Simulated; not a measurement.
Two states of SiNi2O4

```yaml
crystal:
  lattice:
    - [0.00000, 4.03577, 4.03577]
    - [4.03577, 0.00000, 4.03577]
    - [4.03577, 4.03577, 0.00000]
  atoms:
    - { symbol: Si, position: [0.12500, 0.12500, 0.12500] }
    - { symbol: Si, position: [0.87500, 0.87500, 0.87500] }
    - { symbol: O, position: [0.24090, 0.24090, 0.24090] }
    - { symbol: O, position: [0.22270, 0.75910, 0.75910] }
    - { symbol: O, position: [0.24090, 0.24090, 0.77730] }
    - { symbol: O, position: [0.75910, 0.22270, 0.75910] }
    - { symbol: O, position: [0.77730, 0.24090, 0.24090] }
    - { symbol: O, position: [0.75910, 0.75910, 0.75910] }
    - { symbol: O, position: [0.24090, 0.77730, 0.24090] }
    - { symbol: O, position: [0.75910, 0.75910, 0.22270] }
    - { symbol: Ni, position: [0.50000, 0.50000, 0.50000] }
    - { symbol: Ni, position: [0.00000, 0.50000, 0.50000] }
    - { symbol: Ni, position: [0.50000, 0.50000, 0.00000] }
    - { symbol: Ni, position: [0.50000, 0.00000, 0.50000] }
```

Single point with PBE, with U_eff = 3.32 eV on Ni d (atomic projectors). Cutoff 420 eV, PAW datasets, 4×4×4 Γ-centred k mesh, fermi-dirac filling (width 0.1 eV).

State A: Ni11 up, Ni12 up, Ni13 up, Ni14 up (collinear spin). State B: Ni11 up, Ni12 up, Ni13 up, Ni14 down (collinear spin).

**Question.** Compare the two self-consistent states.

**Answer.** State A is lower by 1.9 meV an atom at zero smearing.

```csv
state,free energy (meV/atom),largest moment in a small sphere (μB),net moment (μB/cell),gap on mesh (eV),pressure (GPa),largest force (eV/Å)
A,0.0,1.64,8.00,2.00,9.5,1.75
B,1.9,1.65,4.00,1.96,9.5,1.75
```

Origin: a known structure type with other elements, at an estimated volume, so it need not be a known compound. Caveats: atoms or cell far from equilibrium; gaps of Fe, Co and Ni magnets come out low on these datasets.

Time and hardware: of two timed runs behind this (inputs of 14 atoms), the shorter took 59 s of wall time and the longer 1.7 min, on 2 threads (processor not recorded). The program was a development build.
